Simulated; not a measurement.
Theory: DFT PBE, scalar-relativistic, plane waves, PAW. Several structures of Bi₂Se₅ were relaxed, and the powder pattern of one of them was computed from 10° to 70° in 2θ (λ = 1.5406 Å; lines under 1 % are left out).

Cu Kα1 powder pattern (kinematic, no thermal factors).
2θ (°) (relative intensity): 16.58 (9), 17.02 (86), 24.15 (14), 28.65 (90), 29.44 (24), 33.51 (100), 34.42 (67), 36.76 (1), 38.43 (1), 38.64 (14), 41.74 (2), 44.48 (8), 45.38 (72), 45.91 (4), 46.74 (18), 49.47 (19), 50.09 (12), 52.54 (12), 52.70 (10), 53.29 (4), 55.17 (2), 55.79 (9), 57.42 (2), 58.17 (6), 59.32 (28), 61.08 (22), 62.20 (7), 63.20 (7), 64.33 (4), 64.47 (7), 66.49 (2), 69.38 (12)

Problem. Which structure gives it?
A.

```cif
data_structure
_symmetry_space_group_name_H-M 'P-3m1'
_symmetry_Int_Tables_number 164
_cell_length_a 4.0899
_cell_length_b 4.0899
_cell_length_c 15.9677
_cell_angle_alpha 90.000
_cell_angle_beta 90.000
_cell_angle_gamma 120.000
_cell_volume 231.31
loop_
_atom_site_label
_atom_site_type_symbol
_atom_site_symmetry_multiplicity
_atom_site_Wyckoff_symbol
_atom_site_fract_x
_atom_site_fract_y
_atom_site_fract_z
_atom_site_occupancy
Bi1 Bi 2 d 0.66667 0.33333 0.87522 1
Se1 Se 2 d 0.33333 0.66667 0.77393 1
Se2 Se 2 c 0.00000 0.00000 0.43147 1
Se3 Se 1 a 0.00000 0.00000 0.00000 1
```

B.

```cif
data_structure
_symmetry_space_group_name_H-M 'I4/m'
_symmetry_Int_Tables_number 87
_cell_length_a 7.3632
_cell_length_b 7.3632
_cell_length_c 7.7678
_cell_angle_alpha 90.000
_cell_angle_beta 90.000
_cell_angle_gamma 90.000
_cell_volume 421.14
loop_
_atom_site_label
_atom_site_type_symbol
_atom_site_symmetry_multiplicity
_atom_site_Wyckoff_symbol
_atom_site_fract_x
_atom_site_fract_y
_atom_site_fract_z
_atom_site_occupancy
Bi1 Bi 4 d 0.50000 0.00000 0.25000 1
Se1 Se 8 h 0.20936 0.70532 0.00000 1
Se2 Se 2 a 0.00000 0.00000 0.00000 1
```

C.

```cif
data_structure
_symmetry_space_group_name_H-M 'C2/m'
_symmetry_Int_Tables_number 12
_cell_length_a 14.1122
_cell_length_b 4.1520
_cell_length_c 7.1774
_cell_angle_alpha 90.000
_cell_angle_beta 103.259
_cell_angle_gamma 90.000
_cell_volume 409.34
loop_
_atom_site_label
_atom_site_type_symbol
_atom_site_symmetry_multiplicity
_atom_site_Wyckoff_symbol
_atom_site_fract_x
_atom_site_fract_y
_atom_site_fract_z
_atom_site_occupancy
Bi1 Bi 4 i 0.13033 0.50000 0.84907 1
Se1 Se 4 i 0.44501 0.50000 0.60225 1
Se2 Se 4 i 0.24148 0.50000 0.22516 1
Se3 Se 2 a 0.00000 0.00000 0.00000 1
```

Solution. B. Its strongest line, at 2θ = 33.51°, has d = λ/(2 sin θ) = 2.672 Å and is the (2 0 2) reflection of the conventional I4/m cell with a = 7.363 Å, c = 7.768 Å. The others have their strongest lines at 27.5° (A); 29.9° (C).

The cells needn't be stable.
